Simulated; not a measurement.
# How the conductance of Os/LiF/Pt changes with thickness, part 5 of 6

Aim: the conductance of Os/LiF/Pt junctions as the barrier thickens. The lower electrode is Os hcp(0001), the upper one Pt fcc(111); the barrier is LiF rock salt(111) (F and F faces). In the first transport cell, after relaxation, the nearest pair of electrode and barrier is Os–F at 2.07 Å, along the normal, at the lower face and Pt–F at 2.15 Å, along the normal, at the upper one. All share a net of side 2.75 Å, which strains the lower electrode by +0.0 %, the upper one by -2.0 % and the barrier by -4.5 %, against typed lattice constants near PBE's. The first steps treat the bulk electrodes alone.

PBE DFT, plane waves, PAW files (the session's first sound run).

So far, transmission at the Fermi level (a spin, zone mean): step 5 (the open system: T(E)) 7.7e-8; step 6 (24 atoms, atomic planes in the barrier 5, gap between the …) 9.0e-5; step 7 (26 atoms, atomic planes in the barrier 7, gap between the …) 3.6e-6. Also channels of the lower lead: step 5 1.23.

## (8) Conductance, 28 atoms

Level of this step: PBE DFT, plane waves, PAW files; ballistic transmission by layer matching between semi-infinite leads.

System of this step: Os/LiF/Pt. The cell holds 28 atoms: 11 Os, 5 F, 4 Li and 8 Pt. Cell: a = 2.750 Å, b = 2.750 Å, c = 65.742 Å, α = 90.0°, β = 90.0°, γ = 120.0°. Regions: left electrode, 11 atoms (11 Os); barrier, 9 atoms (5 F and 4 Li); right electrode, 8 atoms (8 Pt). Vacuum lies along c.

Barrier layers are added or taken out in the middle, and the relaxed faces stay.

The input, input.yaml:

```yaml
crystal:
  lattice:
    - [2.75, 0.0, 0.0]
    - [-1.375, 2.3815698604, 0.0]
    - [0.0, 0.0, 65.7423810679]
  atoms:
    - { symbol: Os, position: [0.0, 0.0, 0.1064762165] }
    - { symbol: Os, position: [0.33333333, 0.66666667, 0.1395779606] }
    - { symbol: Os, position: [0.0, 0.0, 0.1726797047] }
    - { symbol: Os, position: [0.33333333, 0.66666667, 0.2057814488] }
    - { symbol: Os, position: [0.0, 0.0, 0.2388831928] }
    - { symbol: Os, position: [0.33333333, 0.66666667, 0.2719849369] }
    - { symbol: Os, position: [0.0, 0.0, 0.305086681] }
    - { symbol: Os, position: [0.33333333, 0.66666667, 0.3381884251] }
    - { symbol: Os, position: [0.0, 0.0, 0.3712901692] }
    - { symbol: Os, position: [0.33333333, 0.66666667, 0.4043919133] }
    - { symbol: Os, position: [0.0, 0.0, 0.4360523766] }
    - { symbol: F, position: [0.0, 0.0, 0.4675477316] }
    - { symbol: Li, position: [0.33333333, 0.66666667, 0.4854650085] }
    - { symbol: F, position: [0.66666667, 0.33333333, 0.5028498462] }
    - { symbol: Li, position: [0.0, 0.0, 0.5219079418] }
    - { symbol: F, position: [0.33333333, 0.66666667, 0.5391492175] }
    - { symbol: Li, position: [0.66666667, 0.33333333, 0.5582062192] }
    - { symbol: F, position: [0.0, 0.0, 0.575418946] }
    - { symbol: Li, position: [0.33333333, 0.66666667, 0.5946429723] }
    - { symbol: F, position: [0.66666667, 0.33333333, 0.6107538015] }
    - { symbol: Pt, position: [0.66666667, 0.33333333, 0.6434586407] }
    - { symbol: Pt, position: [0.0, 0.0, 0.6789280475] }
    - { symbol: Pt, position: [0.33333333, 0.66666667, 0.7146940035] }
    - { symbol: Pt, position: [0.66666667, 0.33333333, 0.7504599595] }
    - { symbol: Pt, position: [0.0, 0.0, 0.7862259155] }
    - { symbol: Pt, position: [0.33333333, 0.66666667, 0.8219918715] }
    - { symbol: Pt, position: [0.66666667, 0.33333333, 0.8577578275] }
    - { symbol: Pt, position: [0.0, 0.0, 0.8935237835] }
kpoints:
  mp_grid: { grid: [12, 12, 1] }
scf:
  occupations: { method: fermi_dirac, width: 0.1 }
  max_iter: 150
hamiltonian:
  xc: pbe
output:
  transmission:
    kmesh: [36, 36]
    e_range: [-0.26, 0.27]
    de: 0.0375
    leads: [[4, 6], [24, 25]]
```

Run with:

```
$ dft run input.yaml --threads 4 --pin off --max-ram 10240MiB --backend cpu --events-out ev --progress --plain --runs-dir out
```

Numbers of over 12 decimals in the logs are rounded to 6 here.

Log:

```text
[...]
Crystal: 28 atoms, lattice volume = 430.568 Å³
Basis set: ecut = 420 eV, 8433 PW (Γ)
Bands: 221, of which v1, the nominal top of the filled ones, is band 184 counted from 1 (183 counted from 0)
Symmetry: 6 space group operations
[...]
k-points: 19 of 144 (time reversal used)
[...]
channels       : 1.195216e0 a spin
[...]
slowest decay  : 0.0398 /Å at (0.3056, 0.0000)
[...]
filled         : 26.1 meV over the level at which it is neutral
    channels       : 1.388889e0 a spin
[...]
slowest decay  : 0.1171 /Å at (0.3611, 0.2778)
  junction   : crystal 0 to crystal 1, 17.49 to 49.81 Å
    transmission   : 1.057859e-7 a spin
[...]
resistance     : 7.4646e3 Ω µm² beyond half of each lead's own
[key lines of the parts left out:]
SCF converged after 11 iterations
Free energy (F): -230283.953201 eV
Fermi energy:    15.521343 eV
```

The job ended after 3.7 min (4 threads of Arm Neoverse V1, shared host; peak memory 2.9 GiB; 13 min of CPU time).

One spin. The transmission, zone mean by energy, zero at the Fermi level:

| energy (eV) | transmission, zone mean |
| --- | --- |
| -0.260 | 1.3e-7 |
| -0.223 | 2.3e-7 |
| -0.185 | 3.4e-7 |
| -0.147 | 1.3e-7 |
| -0.110 | 1.2e-7 |
| -0.072 | 1.1e-7 |
| -0.035 | 9.4e-8 |
| 0.003 | 1.1e-7 |
| 0.040 | 1.3e-7 |
| 0.077 | 1.6e-7 |
| 0.115 | 1.7e-7 |
| 0.152 | 1.8e-7 |
| 0.190 | 2.0e-7 |
| 0.228 | 2.2e-7 |
| 0.265 | 3.2e-7 |

G = 1.3e8 S/m² (1/G = 7464 Ω µm²), 0.029 times the step before of this kind. Apart from band edges and resonances, the largest error estimate is 51 %, from the leads' potential steps. For edges and narrow resonances that could lie between the energies solved the program puts 58416 %, while dropping every other energy moves G by 3.7 %. In the worse lead the potential repeats within 51 meV, which the program flags as too much for a lead, so G carries that doubt.

## (9) Conductance on a fine mesh, atomic planes in the barrier 11, gap between the electrodes 16.02 Å

System of this step: Os/LiF/Pt. The cell holds 30 atoms: 11 Os, 6 F, 5 Li and 8 Pt. Its edges and angles: a = 2.750 Å, b = 2.750 Å, c = 68.129 Å, α = 90.0°, β = 90.0°, γ = 120.0°. Regions: left electrode, 11 atoms (11 Os); barrier, 11 atoms (6 F and 5 Li); right electrode, 8 atoms (8 Pt). Vacuum lies along c.

Barrier layers are added or taken out in the middle, and the relaxed faces stay.

The input, input.yaml:

```yaml
crystal:
  lattice:
    - [2.75, 0.0, 0.0]
    - [-1.375, 2.3815698604, 0.0]
    - [0.0, 0.0, 68.1287162527]
  atoms:
    - { symbol: Os, position: [0.0, 0.0, 0.1027466887] }
    - { symbol: Os, position: [0.33333333, 0.66666667, 0.1346889825] }
    - { symbol: Os, position: [0.0, 0.0, 0.1666312764] }
    - { symbol: Os, position: [0.33333333, 0.66666667, 0.1985735702] }
    - { symbol: Os, position: [0.0, 0.0, 0.2305158641] }
    - { symbol: Os, position: [0.33333333, 0.66666667, 0.2624581579] }
    - { symbol: Os, position: [0.0, 0.0, 0.2944004517] }
    - { symbol: Os, position: [0.33333333, 0.66666667, 0.3263427456] }
    - { symbol: Os, position: [0.0, 0.0, 0.3582850394] }
    - { symbol: Os, position: [0.33333333, 0.66666667, 0.3902273333] }
    - { symbol: Os, position: [0.0, 0.0, 0.4207788299] }
    - { symbol: F, position: [0.0, 0.0, 0.4511710015] }
    - { symbol: Li, position: [0.33333333, 0.66666667, 0.4684606924] }
    - { symbol: F, position: [0.66666667, 0.33333333, 0.4852365937] }
    - { symbol: Li, position: [0.0, 0.0, 0.503627144] }
    - { symbol: F, position: [0.33333333, 0.66666667, 0.5202645119] }
    - { symbol: Li, position: [0.66666667, 0.33333333, 0.5386540067] }
    - { symbol: F, position: [0.0, 0.0, 0.5552913746] }
    - { symbol: Li, position: [0.33333333, 0.66666667, 0.5736808693] }
    - { symbol: F, position: [0.66666667, 0.33333333, 0.5902906882] }
    - { symbol: Li, position: [0.0, 0.0, 0.6088413572] }
    - { symbol: F, position: [0.33333333, 0.66666667, 0.6243878746] }
    - { symbol: Pt, position: [0.33333333, 0.66666667, 0.6559471659] }
    - { symbol: Pt, position: [0.66666667, 0.33333333, 0.6901741907] }
    - { symbol: Pt, position: [0.0, 0.0, 0.7246873775] }
    - { symbol: Pt, position: [0.33333333, 0.66666667, 0.7592005642] }
    - { symbol: Pt, position: [0.66666667, 0.33333333, 0.793713751] }
    - { symbol: Pt, position: [0.0, 0.0, 0.8282269378] }
    - { symbol: Pt, position: [0.33333333, 0.66666667, 0.8627401245] }
    - { symbol: Pt, position: [0.66666667, 0.33333333, 0.8972533113] }
kpoints:
  mp_grid: { grid: [12, 12, 1] }
scf:
  occupations: { method: fermi_dirac, width: 0.1 }
  max_iter: 150
hamiltonian:
  xc: pbe
output:
  transmission:
    kmesh: [36, 36]
    e_range: [-0.26, 0.27]
    de: 0.0375
    leads: [[4, 6], [26, 27]]
```

Log:

```text
[...]
Crystal: 30 atoms, lattice volume = 446.197 Å³
Basis set: ecut = 420 eV, 8753 PW (Γ)
Bands: 227, of which v1, the nominal top of the filled ones, is band 189 counted from 1 (188 counted from 0)
Symmetry: 6 space group operations
[...]
k-points: 19 of 144 (time reversal used)
[...]
channels       : 1.195216e0 a spin
[...]
slowest decay  : 0.0398 /Å at (0.3056, 0.0000)
[...]
filled         : 26.0 meV over the level at which it is neutral
    channels       : 1.388889e0 a spin
[...]
slowest decay  : 0.1170 /Å at (0.0000, 0.0000)
  junction   : crystal 0 to crystal 1, 17.49 to 52.20 Å
    transmission   : 3.732515e-9 a spin
[...]
resistance     : 2.1432e5 Ω µm² beyond half of each lead's own
[key lines of the parts left out:]
SCF converged after 11 iterations
Free energy (F): -231300.082175 eV
Fermi energy:    15.137233 eV
```

Wall time 3.9 min (4 threads); peak memory 3 GiB.

G = 4.7e6 S/m² (1/G = 2.1e5 Ω µm²), 0.035 times the step before of this kind. The largest error estimate is 49 %, from the leads' potential steps. In the worse lead the potential repeats within 51 meV, which the program flags as too much for a lead, so G carries that doubt.

## (10) Conductance on a fine mesh, atomic planes in the barrier 13, gap between the electrodes 18.41 Å

System of this step: Os/LiF/Pt. The cell holds 32 atoms: 11 Os, 7 F, 6 Li and 8 Pt. Cell: a = 2.750 Å, b = 2.750 Å, c = 70.515 Å, α = 90.0°, β = 90.0°, γ = 120.0°. Regions: left electrode, 11 atoms (11 Os); barrier, 13 atoms (7 F and 6 Li); right electrode, 8 atoms (8 Pt). Vacuum lies along c.

Barrier layers are added or taken out in the middle, and the relaxed faces stay.

The input, input.yaml:

```yaml
crystal:
  lattice:
    - [2.75, 0.0, 0.0]
    - [-1.375, 2.3815698604, 0.0]
    - [0.0, 0.0, 70.5150514375]
  atoms:
    - { symbol: Os, position: [0.0, 0.0, 0.0992695865] }
    - { symbol: Os, position: [0.33333333, 0.66666667, 0.1301309052] }
    - { symbol: Os, position: [0.0, 0.0, 0.1609922239] }
    - { symbol: Os, position: [0.33333333, 0.66666667, 0.1918535425] }
    - { symbol: Os, position: [0.0, 0.0, 0.2227148612] }
    - { symbol: Os, position: [0.33333333, 0.66666667, 0.2535761799] }
    - { symbol: Os, position: [0.0, 0.0, 0.2844374986] }
    - { symbol: Os, position: [0.33333333, 0.66666667, 0.3152988172] }
    - { symbol: Os, position: [0.0, 0.0, 0.3461601359] }
    - { symbol: Os, position: [0.33333333, 0.66666667, 0.3770214546] }
    - { symbol: Os, position: [0.0, 0.0, 0.4065390427] }
    - { symbol: F, position: [0.0, 0.0, 0.4359026976] }
    - { symbol: Li, position: [0.33333333, 0.66666667, 0.4526072794] }
    - { symbol: F, position: [0.66666667, 0.33333333, 0.468815459] }
    - { symbol: Li, position: [0.0, 0.0, 0.4865836455] }
    - { symbol: F, position: [0.33333333, 0.66666667, 0.5026579799] }
    - { symbol: Li, position: [0.66666667, 0.33333333, 0.5204251465] }
    - { symbol: F, position: [0.0, 0.0, 0.5364994809] }
    - { symbol: Li, position: [0.33333333, 0.66666667, 0.5542666476] }
    - { symbol: F, position: [0.66666667, 0.33333333, 0.570340982] }
    - { symbol: Li, position: [0.0, 0.0, 0.5881081486] }
    - { symbol: F, position: [0.33333333, 0.66666667, 0.6041558663] }
    - { symbol: Li, position: [0.66666667, 0.33333333, 0.6220787528] }
    - { symbol: F, position: [0.0, 0.0, 0.6370991527] }
    - { symbol: Pt, position: [0.0, 0.0, 0.6675904302] }
    - { symbol: Pt, position: [0.33333333, 0.66666667, 0.7006591611] }
    - { symbol: Pt, position: [0.66666667, 0.33333333, 0.7340043699] }
    - { symbol: Pt, position: [0.0, 0.0, 0.7673495786] }
    - { symbol: Pt, position: [0.33333333, 0.66666667, 0.8006947873] }
    - { symbol: Pt, position: [0.66666667, 0.33333333, 0.834039996] }
    - { symbol: Pt, position: [0.0, 0.0, 0.8673852048] }
    - { symbol: Pt, position: [0.33333333, 0.66666667, 0.9007304135] }
kpoints:
  mp_grid: { grid: [12, 12, 1] }
scf:
  occupations: { method: fermi_dirac, width: 0.1 }
  max_iter: 150
hamiltonian:
  xc: pbe
output:
  transmission:
    kmesh: [36, 36]
    e_range: [-0.26, 0.27]
    de: 0.0375
    leads: [[4, 6], [28, 29]]
```

Log:

```text
[...]
Crystal: 32 atoms, lattice volume = 461.825 Å³
Basis set: ecut = 420 eV, 9049 PW (Γ)
Bands: 233, of which v1, the nominal top of the filled ones, is band 194 counted from 1 (193 counted from 0)
Symmetry: 6 space group operations
[...]
k-points: 19 of 144 (time reversal used)
[...]
channels       : 1.195216e0 a spin
[...]
slowest decay  : 0.0398 /Å at (0.3056, 0.0000)
[...]
filled         : 26.0 meV over the level at which it is neutral
    channels       : 1.388889e0 a spin
[...]
slowest decay  : 0.1170 /Å at (0.3611, 0.2778)
  junction   : crystal 0 to crystal 1, 17.49 to 54.59 Å
    transmission   : 1.281095e-10 a spin
[...]
resistance     : 6.2335e6 Ω µm² beyond half of each lead's own
[key lines of the parts left out:]
SCF converged after 12 iterations
Free energy (F): -232316.211130 eV
Fermi energy:    14.779156 eV
```

Elapsed: 4.1 min, on 4 threads; peak memory 3.2 GiB; 15 min of CPU time.

One spin. Table of transmission, zone mean by energy, zero at the Fermi level:

| energy (eV) | transmission, zone mean |
| --- | --- |
| -0.260 | 1.8e-10 |
| -0.223 | 3.3e-10 |
| -0.185 | 4.0e-10 |
| -0.147 | 1.6e-10 |
| -0.110 | 1.5e-10 |
| -0.072 | 1.3e-10 |
| -0.035 | 1.1e-10 |
| 0.003 | 1.3e-10 |
| 0.040 | 1.6e-10 |
| 0.077 | 1.9e-10 |
| 0.115 | 2.0e-10 |
| 0.152 | 2.2e-10 |
| 0.190 | 2.3e-10 |
| 0.228 | 2.6e-10 |
| 0.265 | 4.1e-10 |

G = 1.6e5 S/m² (1/G = 6.2e6 Ω µm²), 0.034 times the step before of this kind. The largest error estimate is 41 %, from the leads' potential steps. In the worse lead the potential repeats within 51 meV, which the program flags as too much for a lead, so G carries that doubt.

## (11) Side by side

Times are for 4 threads of Arm Neoverse V1, shared host. The runs compared:

| no. | gap between the electrodes (Å) | junction conductance (S/m²) | resistance-area product beyond the leads (Ω um²) | time | memory (GiB) |
| --- | --- | --- | --- | --- | --- |
| 1 | 8.86 | 1.16e11 | 8.651 | 3.4 min | 2.5 |
| 2 | 11.25 | 4.55e9 | 219.8 | 3.6 min | 2.6 |
| 3 | 13.64 | 1.34e8 | 7465 | 3.7 min | 2.9 |
| 4 | 16.02 | 4666000 | 214320 | 3.9 min | 3.0 |
| 5 | 18.41 | 160420 | 6233500 | 4.1 min | 3.2 |

The runs together. Table of transmission, zone mean by energy, zero at the Fermi level:

| energy (eV) | 8.86 | 11.25 | 13.64 | 16.02 | 18.41 |
| --- | --- | --- | --- | --- | --- |
| -0.260 | 9.8e-5 | 3.7e-6 | 1.3e-7 | 4.6e-9 | 1.8e-10 |
| -0.223 | 1.4e-4 | 5.9e-6 | 2.3e-7 | 8.3e-9 | 3.3e-10 |
| -0.185 | 3.4e-4 | 1.0e-5 | 3.4e-7 | 1.1e-8 | 4.0e-10 |
| -0.147 | 1.0e-4 | 3.9e-6 | 1.3e-7 | 4.4e-9 | 1.6e-10 |
| -0.110 | 9.4e-5 | 3.9e-6 | 1.2e-7 | 4.2e-9 | 1.5e-10 |
| -0.072 | 9.1e-5 | 3.6e-6 | 1.1e-7 | 3.8e-9 | 1.3e-10 |
| -0.035 | 8.2e-5 | 3.1e-6 | 9.4e-8 | 3.2e-9 | 1.1e-10 |
| 0.003 | 9.0e-5 | 3.6e-6 | 1.1e-7 | 3.7e-9 | 1.3e-10 |
| 0.040 | 1.1e-4 | 4.6e-6 | 1.3e-7 | 4.6e-9 | 1.6e-10 |
| 0.077 | 1.4e-4 | 5.5e-6 | 1.6e-7 | 5.5e-9 | 1.9e-10 |
| 0.115 | 1.5e-4 | 5.9e-6 | 1.7e-7 | 5.9e-9 | 2.0e-10 |
| 0.152 | 1.7e-4 | 6.2e-6 | 1.8e-7 | 6.3e-9 | 2.2e-10 |
| 0.190 | 1.8e-4 | 6.7e-6 | 2.0e-7 | 6.8e-9 | 2.3e-10 |
| 0.228 | 2.0e-4 | 7.3e-6 | 2.2e-7 | 7.4e-9 | 2.6e-10 |
| 0.265 | 2.5e-4 | 1.0e-5 | 3.2e-7 | 1.1e-8 | 4.1e-10 |

## (12) Decay with thickness

This step: Fit of the logarithm of the conductance against the barrier's thickness, from PBE DFT, plane waves, PAW files.

No new run: the logarithm is fitted against the thickness.

Numbers from this step:

```yaml
decay_constant_of_the_conductance: 1.42 Å⁻¹
r_m_s_misfit_of_ln_g: 0.05
```

From the end points alone, β = ln(1.16e+11 / 1.6e+05) / 9.55 Å = 13.49 / 9.55 Å = 1.41 Å⁻¹. One end point carries an error estimate of 60 %; a factor of 1.6 on it would move β by 0.05 Å⁻¹.

(Continued in part 6 of 6.)

[Logs are printed without paths, hosts, clocks, repeated set-up lines and the standing remarks that a program may print on its own settings, such as how far it seeks lower states.]

[Hosts, paths, dates, database ids (printed as entryN), source tags and the programs' standing remarks are cut or masked in the printed files.]
